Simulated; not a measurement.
The elements of this relaxed trial crystal are hidden behind letters.

```
lattice vectors (Å)
   4.8273    0.0000    0.0000
   0.0000    4.8273    0.0000
   0.0000    0.0000    3.2380
fractional positions
X 0.5000 0.5000 0.5000
X 0.0000 0.0000 0.0000
Z 0.1935 0.1935 0.5000
Z 0.3065 0.6935 0.0000
Z 0.8065 0.8065 0.5000
Z 0.6935 0.3065 0.0000
```

Method: DFT PBE, scalar-relativistic, plane waves, PAW. Plane waves to 420 eV, a 6×6×8 mesh through Γ for the 6-atom cell and 0.02 eV Gaussian smearing; no spin polarisation.

```
Space group                              : P4_2/mnm (No. 136)
Conventional cell                        : a = 4.827 Å, c = 3.238 Å
Volume per atom                          : 12.58 Å³
Density                                  : 6.63 g/cm³
Energy over the elements                 : −1.612 eV/atom
Gap on the 6×6×8 mesh of the 6-atom cell : 0.68 eV
```

Energies are uncorrected and count from the elements' standard states at the same level.

Task: X is a p-block element of period 5 and Z is a p-block element of period 2. Which elements are they?

Result: X = Sn, Z = O, so the formula is SnO2, here in the rutile type. Density times volume gives a mean mass of 6.63 × 12.58/1.6605 = 50.2 u per atom, and this set has 50.2 u. Sn is surrounded by 6 O at 2.09 Å; O has 3 Sn at 2.09 Å. Other sets within the hints have nearly the same mass, so mass alone doesn't settle it; this one was computed.

Kohn–Sham gaps at this level usually fall short of measured ones. A later test with randomly moved atoms came back to the same energy, though modes that don't fit the test's cell weren't probed.

Of two of the runs behind this (PBE cell relaxation; inputs of 6 atoms), the shorter needed 18 s of wall time and the longer 22 s, on one thread of Arm Neoverse V1. Launch command: `dft run input.yaml --threads 1 --pin off --max-ram 2560MiB --backend cpu --events-out ev --progress --plain --runs-dir out`. The hosts were shared, and the program was a development build.
